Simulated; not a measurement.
CaPtO$_{3}$: relaxation

Launch command:

```bash
dft run input.yaml --threads 2 --pin off --max-ram 2560MiB --backend cpu --events-out ev --progress --plain --runs-dir out
```

Input:

```yaml
crystal:
  lattice:
    - [3.194498, 0.0, 0.0]
    - [1.597249, -5.006882, 0.0]
    - [0.0, 0.0, -7.411535]
  atoms:
    - { symbol: Ca, position: [0.7492, 0.5016, 0.75] }
    - { symbol: Ca, position: [0.2508, 0.4984, 0.25] }
    - { symbol: Pt, position: [0.0, 0.0, 0.0] }
    - { symbol: Pt, position: [0.0, 0.0, 0.5] }
    - { symbol: O, position: [0.0779, 0.8442, 0.75] }
    - { symbol: O, position: [0.9221, 0.1558, 0.25] }
    - { symbol: O, position: [0.3658, 0.2684, 0.5548] }
    - { symbol: O, position: [0.6342, 0.7316, 0.0548] }
    - { symbol: O, position: [0.6342, 0.7316, 0.4452] }
    - { symbol: O, position: [0.3658, 0.2684, 0.9452] }
  symmetry: { tolerance: 0.0003 }
kpoints:
  mp_grid: { grid: [6, 6, 3], shift: [0, 0, 0] }
magnetization:
  spin_polarized: false
scf:
  occupations: { method: fermi_dirac, width: 0.05 }
  lower_state_search: "off"
hamiltonian:
  pseudopotentials: { kind: paw }
  xc: r2scan
basis:
  ecutwfc: 500
  fft_grid_basis: typed
relax:
  max_steps: 40
  cell: { p_target: 0.0 }
output:
  forces: true
  stress: true
  eigenvalues: true
  bader: true
  populations: true
  elf: true
  write_potential: true
  volumetric_format: npy
  dos:
    e_range: [-12, 8]
    de: 0.05
    projected: { site_lists: { Ca: [Ca], O: [O], Pt: [Pt] } }
checkpoint:
  read: saved_state
```

Origin of the cell: a known structure type with other elements, at an estimated volume, so it need not be a known compound.

The saved state is a converged single point of the same cell.

Steps («new basis» is an SCF on plane waves selected anew at the same cell):

```json
{"step": "1", "ΔF (meV/atom)": "0.0", "max force component (eV/Å)": "1.332", "P (GPa)": "-9.12", "volume (Å³)": "118.54", "SCF iterations": "6", "step was": "accepted"}
{"step": "2", "ΔF (meV/atom)": "-42.2", "max force component (eV/Å)": "0.311", "P (GPa)": "0.27", "volume (Å³)": "113.72", "SCF iterations": "7", "step was": "accepted"}
{"step": "3", "ΔF (meV/atom)": "-44.8", "max force component (eV/Å)": "0.075", "P (GPa)": "0.24", "volume (Å³)": "114.19", "SCF iterations": "7", "step was": "accepted"}
{"step": "4", "ΔF (meV/atom)": "-44.9", "max force component (eV/Å)": "0.012", "P (GPa)": "-0.03", "volume (Å³)": "114.18", "SCF iterations": "5", "step was": "accepted"}
{"step": "5", "ΔF (meV/atom)": "-44.9", "max force component (eV/Å)": "0.002", "P (GPa)": "0.00", "volume (Å³)": "114.19", "SCF iterations": "5", "step was": "accepted"}
{"step": "6", "ΔF (meV/atom)": "-44.6", "max force component (eV/Å)": "0.002", "P (GPa)": "0.01", "volume (Å³)": "114.19", "SCF iterations": "6", "step was": "new basis"}
```

The starting structure.

Space group Cmcm (No. 63); the run's cell has a = 3.194 Å, b = 5.255 Å, c = 7.412 Å, α = 90.00°, β = 90.00°, γ = 72.31°. Shortest distances: O–Pt 2.01 Å, Ca–O 2.34 Å, O–O 2.81 Å, Ca–Pt 3.12 Å, Ca–Ca 3.19 Å, Pt–Pt 3.19 Å.

The relaxed structure.

Space group Cmcm (No. 63); the run's cell has a = 3.141 Å, b = 5.188 Å, c = 7.351 Å, α = 90.00°, β = 90.00°, γ = 72.38°. Shortest distances: O–Pt 2.01 Å, Ca–O 2.28 Å, O–O 2.63 Å, Ca–Pt 3.08 Å, Pt–Pt 3.14 Å, Ca–Ca 3.14 Å.

```xyz
10
Lattice="3.1415 0.0000 0.0000 1.5707 -4.9447 0.0000 0.0000 0.0000 -7.3513" Properties=species:S:1:pos:R:3 pbc="T T T"
Ca    3.1415   -2.4688   -5.5134
Ca    1.5707   -2.4760   -1.8378
Pt    0.0000    0.0000    0.0000
Pt    0.0000    0.0000   -3.6756
O     1.5707   -4.1227   -5.5134
O     3.1415   -0.8220   -1.8378
O     1.5707   -1.2662   -4.0227
O     3.1415   -3.6785   -0.3471
O     3.1415   -3.6785   -3.3285
O     1.5707   -1.2662   -7.0042
```

* Free energy lowered by: 44.6 meV/atom
* Volume change: -3.67 %
* Final pressure: 0.01 GPa
* Relaxation steps listed: 6
* Gap on the mesh: 1.67 eV

Caveats: no spin-orbit coupling, though heavy elements are present; the relaxation held the start's symmetry, so the end may be a saddle point.

Time: 210 s of wall time on 2 CPU thread(s) of a shared host, from a saved density.
